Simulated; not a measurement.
Cu Kα1 powder pattern (kinematic, no thermal factors).
```json
{"2θ (°)": "11.90", "relative intensity": "38"}
{"2θ (°)": "17.89", "relative intensity": "18"}
{"2θ (°)": "23.93", "relative intensity": "10"}
{"2θ (°)": "30.04", "relative intensity": "7"}
{"2θ (°)": "33.94", "relative intensity": "12"}
{"2θ (°)": "34.48", "relative intensity": "24"}
{"2θ (°)": "36.08", "relative intensity": "79"}
{"2θ (°)": "36.24", "relative intensity": "22"}
{"2θ (°)": "38.62", "relative intensity": "19"}
{"2θ (°)": "41.95", "relative intensity": "100"}
{"2θ (°)": "42.55", "relative intensity": "1"}
{"2θ (°)": "45.95", "relative intensity": "9"}
{"2θ (°)": "49.00", "relative intensity": "1"}
{"2θ (°)": "50.49", "relative intensity": "9"}
{"2θ (°)": "55.50", "relative intensity": "9"}
{"2θ (°)": "55.62", "relative intensity": "1"}
{"2θ (°)": "60.73", "relative intensity": "28"}
{"2θ (°)": "60.94", "relative intensity": "30"}
{"2θ (°)": "61.08", "relative intensity": "5"}
{"2θ (°)": "62.13", "relative intensity": "4"}
{"2θ (°)": "62.44", "relative intensity": "1"}
{"2θ (°)": "63.86", "relative intensity": "4"}
{"2θ (°)": "66.23", "relative intensity": "4"}
{"2θ (°)": "66.77", "relative intensity": "4"}
{"2θ (°)": "69.23", "relative intensity": "5"}
{"2θ (°)": "69.53", "relative intensity": "1"}
{"2θ (°)": "71.42", "relative intensity": "2"}
{"2θ (°)": "71.75", "relative intensity": "3"}
{"2θ (°)": "72.72", "relative intensity": "11"}
{"2θ (°)": "72.81", "relative intensity": "18"}
{"2θ (°)": "73.00", "relative intensity": "10"}
{"2θ (°)": "74.32", "relative intensity": "3"}
{"2θ (°)": "76.55", "relative intensity": "15"}
{"2θ (°)": "76.93", "relative intensity": "4"}
{"2θ (°)": "76.96", "relative intensity": "2"}
{"2θ (°)": "79.38", "relative intensity": "2"}
{"2θ (°)": "79.66", "relative intensity": "2"}
{"2θ (°)": "81.66", "relative intensity": "2"}
{"2θ (°)": "82.81", "relative intensity": "2"}
{"2θ (°)": "86.80", "relative intensity": "2"}
{"2θ (°)": "86.83", "relative intensity": "3"}
{"2θ (°)": "86.92", "relative intensity": "2"}
```

The pattern is computed from a structure relaxed with DFT PBE, scalar-relativistic, plane waves, PAW. No spin polarisation. Its elements are Hf, N, Ti.

Question: Give the structure.

Answer: HfTi$_{5}$N$_{6}$.
Space group P-3m1 (No. 164). a = 3.048 Å, b = 3.048 Å, c = 14.861 Å, α = 90.00°, β = 90.00°, γ = 120.00°
| atom | site | symmetry | x | y | z |
| --- | --- | --- | --- | --- | --- |
| Hf | 1a | -3m. | 0.0000 | 0.0000 | 0.0000 |
| Ti | 2d | 3m. | 0.3333 | 0.6667 | 0.1742 |
| Ti | 2d | 3m. | 0.6667 | 0.3333 | 0.3364 |
| Ti | 1b | -3m. | 0.0000 | 0.0000 | 0.5000 |
| N | 2d | 3m. | 0.3333 | 0.6667 | 0.4184 |
| N | 2c | 3m. | 0.0000 | 0.0000 | 0.7448 |
| N | 2d | 3m. | 0.3333 | 0.6667 | 0.9091 |

A pattern alone doesn't exclude other cells with like lines; this is the one computed.

The structure comes from a generated guess; another structure or a mixture of phases may lie lower.

Wall time of the runs with 12 atoms in the input, where recorded: PBE single point, 38 s; PBE cell relaxation, 83 s. They ran on 4 threads of Intel Xeon at 2.7 GHz. Launch command: `dft run input.yaml --threads 4 --pin off --max-ram 8192MiB --backend cpu --events-out ev --progress --plain --runs-dir out`. The times give a sense of scale, and aren't a controlled comparison. The hosts were shared, and the program was a development build.
